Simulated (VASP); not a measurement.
# LiH: A machine-learned force field beside DFT: cell, elastic constants, vibrations

LiH, Fm-3m (no. 225), 8 atoms in the cell. PBE, machine-learned force field beside DFT: cell, elastic constants, modes; PAW potentials Li, H (PBE set).

Atoms in the training cell: 64; Temperature the field is meant for (K): 300.

## Input

INCAR.step1:
```
ALGO = Normal ; EDIFF = 1E-7
EDIFFG = -0.002 ; ENCUT = 330
GGA = PE ; IBRION = 2
ISIF = 3 ; ISMEAR = 0
KPAR = 4 ; LASPH = T
LCHARG = F ; LREAL = F
LWAVE = F ; NELM = 80
NELMIN = 4 ; NSW = 80
PREC = Accurate ; SIGMA = 0.05
```

INCAR.step2, as INCAR.step1 but for:
```
- EDIFF = 1E-7
- EDIFFG = -0.002
- IBRION = 2
- NSW = 80
+ EDIFF = 1E-8
+ IBRION = 6
+ NFREE = 2
+ NSW = 1
+ POTIM = 0.015
```

INCAR.step3:
```
EDIFFG = -0.002 ; IBRION = 2
ISIF = 3 ; LCHARG = F
LWAVE = F ; ML_LMLFF = T
ML_MODE = run ; NSW = 300
```

INCAR.step4:
```
IBRION = 6 ; ISIF = 3
LCHARG = F ; LWAVE = F
ML_LMLFF = T ; ML_MODE = run
NFREE = 2 ; NSW = 1
POTIM = 0.015
```

KPOINTS.step1:
```
k-points
0
Monkhorst-Pack
  6 6 6
```

KPOINTS.step3:
```
k-points
0
Gamma
  1 1 1
```

POSCAR.step1:
```
LiH
1.0
    4.0735000000      0.0000000000      0.0000000000
    0.0000000000      4.0735000000      0.0000000000
    0.0000000000      0.0000000000      4.0735000000
Li H
4 4
Direct
    0.0000000000      0.0000000000      0.0000000000
    0.0000000000      0.5000000000      0.5000000000
    0.5000000000      0.0000000000      0.5000000000
    0.5000000000      0.5000000000      0.0000000000
    0.5000000000      0.0000000000      0.0000000000
    0.5000000000      0.5000000000      0.5000000000
    0.0000000000      0.0000000000      0.5000000000
    0.0000000000      0.5000000000      0.0000000000
```

Commands (each step's output is kept before the next begins):
```
cat potpaw_PBE.64/Li/POTCAR potpaw_PBE.64/H/POTCAR > POTCAR
cp INCAR.step1 INCAR
cp KPOINTS.step1 KPOINTS
cp POSCAR.step1 POSCAR
mpirun -np 4 vasp_std > vasp.out
cp CONTCAR POSCAR
cp INCAR.step2 INCAR
mpirun -np 4 vasp_std > vasp.out
cp ../ML_FF.fit ML_FF
cp INCAR.step3 INCAR
cp KPOINTS.step3 KPOINTS
cp POSCAR.step1 POSCAR
mpirun -np 1 vasp_gam > vasp.out
cp CONTCAR POSCAR
cp INCAR.step4 INCAR
mpirun -np 1 vasp_gam > vasp.out
```

## Result

- Volume (Å³/atom), DFT: 7.897
- Volume (Å³/atom), force field: 7.874
- Bulk modulus (GPa), DFT: 41
- Bulk modulus (GPa), force field: 41
- Shear modulus (GPa), DFT: 47
- Shear modulus (GPa), force field: 48
- Volume error (%): -0.28
- Frequency error, modes paired by rank (cm⁻¹): 6.8

Elastic constants (GPa):

|  | DFT | Force field |
|---|---|---|
| C11 | 94.6 | 95.7 |
| C12 | 13.8 | 13.2 |
| C13 | 13.8 | 13.2 |
| C22 | 94.6 | 95.7 |
| C23 | 13.8 | 13.2 |
| C33 | 94.6 | 95.7 |
| C44 | 51.7 | 52.2 |
| C55 | 51.7 | 52.2 |
| C66 | 51.7 | 52.2 |

Modes of this cell (cm⁻¹):

| Mode | DFT | Force field |
|---|---|---|
| 1 | -0.5 | -0.0 |
| 2 | -0.5 | -0.0 |
| 3 | -0.5 | -0.0 |
| 4 | 319.4 | 322.7 |
| 5 | 319.4 | 322.7 |
| 6 | 319.4 | 322.7 |
| 7 | 319.4 | 322.7 |
| 8 | 319.4 | 322.7 |
| 9 | 319.4 | 322.7 |
| 10 | 425.7 | 428.6 |
| 11 | 425.7 | 428.6 |
| 12 | 425.7 | 428.6 |
| 13 | 617.0 | 629.3 |
| 14 | 617.0 | 629.3 |
| 15 | 617.0 | 629.3 |
| 16 | 848.0 | 857.5 |
| 17 | 848.0 | 857.5 |
| 18 | 848.0 | 857.5 |
| 19 | 848.0 | 857.5 |
| 20 | 848.0 | 857.5 |
| 21 | 848.0 | 857.5 |
| 22 | 1053.7 | 1051.9 |
| 23 | 1053.7 | 1051.9 |
| 24 | 1053.7 | 1051.9 |

ML_LOGFILE:
```
ML_LOGFILE 0.2.5

* MEMORY INFORMATION ********************

Estimated memory consumption for ML force field generation (MB):

Persistent allocations for force field  :     48.5
|
|-- CMAT for basis  :      8.3
|-- SINV for basis  :      8.3
|-- FMAT for basis  :      0.0
|-- DESC for basis  :      9.4
|-- DESC product matrix  :      4.1

Persistent allocations for ab initio data     :      0.1
|
|-- Ab initio data  :      0.0
|-- Ab initio data (new)  :      0.1

Temporary allocations for sparsification  :      0.0
|
|-- SVD matrices  :      0.0

Other temporary allocations  :      7.7
|
|-- Descriptors  :      0.0
|-- Regression  :      0.0
|-- Prediction  :      7.7

Total memory consumption  :     56.2

********************

* MACHINE LEARNING SETTINGS ********************

General settings
------------------------------------------------------------
Machine learning operation mode in strings (supertag)  :           run (I) ML_MODE
Machine learning operation mode  :             2     ML_ISTART
Machine learning force field type  :        kernel     ML_TYPE
Controls the verbosity of the output at each MD step when machine learning is used  :             0     ML_OUTPUT_MODE
[... 200 lines left out ...]

Program part                                         system clock (sec)       cpu time (sec)
---------------------------------------------------|--------------------|-------------------
Setup (file I/O, parameters,...)                   |              0.187 |              0.186
Descriptor and design matrix                       |              0.000 |              0.000
Sparsification of configurations                   |              0.032 |              0.032
Regression                                         |              0.000 |              0.000
Prediction                                         |              0.053 |              0.053
---------------------------------------------------|--------------------|-------------------
TOTAL                                              |              0.273 |              0.271

********************
```

ML_LOGFILE.step3:
```
ML_LOGFILE 0.2.5

* MEMORY INFORMATION ********************

Estimated memory consumption for ML force field generation (MB):

Persistent allocations for force field  :     48.5
|
|-- CMAT for basis  :      8.3
|-- SINV for basis  :      8.3
|-- FMAT for basis  :      0.0
|-- DESC for basis  :      9.4
|-- DESC product matrix  :      4.1

Persistent allocations for ab initio data     :      0.1
|
|-- Ab initio data  :      0.0
|-- Ab initio data (new)  :      0.1

Temporary allocations for sparsification  :      0.0
|
|-- SVD matrices  :      0.0

Other temporary allocations  :      7.2
|
|-- Descriptors  :      0.0
|-- Regression  :      0.0
|-- Prediction  :      7.2

Total memory consumption  :     55.7

********************

* MACHINE LEARNING SETTINGS ********************

General settings
------------------------------------------------------------
Machine learning operation mode in strings (supertag)  :           run (I) ML_MODE
Machine learning operation mode  :             2     ML_ISTART
Machine learning force field type  :        kernel     ML_TYPE
Controls the verbosity of the output at each MD step when machine learning is used  :             0     ML_OUTPUT_MODE
[... 194 lines left out ...]

Program part                                         system clock (sec)       cpu time (sec)
---------------------------------------------------|--------------------|-------------------
Setup (file I/O, parameters,...)                   |              0.186 |              0.185
Descriptor and design matrix                       |              0.000 |              0.000
Sparsification of configurations                   |              0.033 |              0.033
Regression                                         |              0.000 |              0.000
Prediction                                         |              0.014 |              0.014
---------------------------------------------------|--------------------|-------------------
TOTAL                                              |              0.233 |              0.231

********************
```

VASP 6.6.1 took 33 s on 4 cores (AMD EPYC 9R45 (Zen 5)), a shared host.
